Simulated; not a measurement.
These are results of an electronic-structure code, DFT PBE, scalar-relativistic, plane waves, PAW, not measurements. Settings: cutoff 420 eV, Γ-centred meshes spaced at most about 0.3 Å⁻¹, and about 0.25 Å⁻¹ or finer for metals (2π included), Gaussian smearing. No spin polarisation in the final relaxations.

All energies are static (0 K, no zero-point motion).

Two forms of LuSb were relaxed alike.

A.

```
CELL_PARAMETERS angstrom
3.40345 0.00000 0.00000
-1.70173 2.94747 0.00000
0.00000 0.00000 6.07658
ATOMIC_POSITIONS crystal
Lu 0.00000 0.00000 0.50000
Sb 0.00000 0.00000 0.00000
```

B.

```
CELL_PARAMETERS angstrom
0.00000 3.74964 3.74964
3.74964 0.00000 3.74964
3.74964 3.74964 0.00000
ATOMIC_POSITIONS crystal
Lu 0.00000 0.00000 0.00000
Lu 0.25000 0.25000 0.25000
Sb 0.50000 0.50000 0.50000
Sb 0.75000 0.75000 0.75000
```

Problem. Which form is favoured at zero pressure, and by what margin per atom?

Solution. B is lower, by 294 meV/atom. A has space group P6/mmm (No. 191), 30.5 Å³/atom and no gap on its mesh; B has the NaTl (B32) type, space group Fd-3m (No. 227), 26.4 Å³/atom and no gap. Counting Sb atoms around Lu (those within 1.25 times the shortest such distance or 1.15 times the sum of covalent radii; a plus sign parts nearer from farther groups), A has Lu 2 and B has Lu 4+6. The denser one is the lower, and pressure would at first widen the difference. In A, Lu has 2 Sb at 3.04 Å and 6 Lu at 3.40 Å; Sb has 2 Lu at 3.04 Å and 6 Sb at 3.40 Å. In B, Lu is surrounded by 4 Sb at 3.25 Å, 4 Lu at 3.25 Å and 6 Sb at 3.75 Å; Sb is surrounded by 4 Lu at 3.25 Å, 4 Sb at 3.25 Å and 6 Lu at 3.75 Å. Both come from invented guesses. A third cell relaxed alike, in Pm-3m, lies 0.46 eV/atom below the lower of the two.

These runs have no spin–orbit coupling, which can matter for Sb. Cells relaxed within their symmetry can be saddle points.

Run times: 3 of the runs behind this (PBE cell relaxation; inputs of 2 to 4 atoms) took 57 to 96 s of wall time each, on one thread of Arm Neoverse V1. Launch command: `dft run input.yaml --threads 1 --pin off --max-ram 2048MiB --backend cpu --events-out ev --progress --plain --runs-dir out`. The hosts were shared, so the times are rough. The program was a development build.
